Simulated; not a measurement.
# Structure relaxation of HfTe₃

The calculation used an electronic-structure code, DFT PBE, scalar-relativistic, plane waves, PAW. Cutoff 420 eV, Γ-centred k mesh, Gaussian smearing, no spin polarisation in the final step.

The start puts HfTe₃ on the Cu3Au (L1_2) structure type (Pm-3m, No. 221), with Hf in place of Au, Te in place of Cu, at a guessed volume.

```xyz
4
Lattice="4.9463 0.0000 0.0000 0.0000 4.9463 0.0000 0.0000 0.0000 4.9463" Properties=species:S:1:pos:R:3 pbc="T T T"
Hf    0.0000    0.0000    0.0000
Te    0.0000    2.4731    2.4731
Te    2.4731    0.0000    2.4731
Te    2.4731    2.4731    0.0000
```

Cell and atoms relax at zero pressure; the relaxation can't lower the symmetry of the start. After a coarse first stage the cell is made exact in the group found at 0.06 Å.

The zero of energy is the elements' standard structures at the same level; no fitted shifts are applied.

Q: Describe the relaxed structure.

A: It keeps Pm-3m (No. 221). The result has the Cu3Au (L1_2) structure. Conventional cell: a = 4.738 Å. Around Hf lie 12 Te at 3.35 Å; Te has 4 Hf at 3.35 Å and 8 Te at 3.35 Å.

```xyz
4
Lattice="4.7382 0.0000 0.0000 0.0000 4.7382 0.0000 0.0000 0.0000 4.7382" Properties=species:S:1:pos:R:3 pbc="T T T"
Hf    0.0000    0.0000    0.0000
Te    0.0000    2.3691    2.3691
Te    2.3691    0.0000    2.3691
Te    2.3691    2.3691    0.0000
```

Q: What are its volume, energy, density and gap?

A: The volume per atom is 26.59 Å³, the density is 8.76 g/cm³ and the energy over the elements is 0.33 eV/atom. The gap on the 10×10×10 mesh is 0 eV (a metal).

The final run used a 10×10×10 mesh on its 4-atom cell and 0.10 eV smearing. For metals, differences of a few meV/atom aren't resolved. Spin–orbit coupling is left out. Symmetry constrained the relaxation, so the result can be a saddle point.

Cost: 3 runs of about 0.67 core-minutes in all, on Intel Xeon 6975P-C (Granite Rapids) (shared hosts).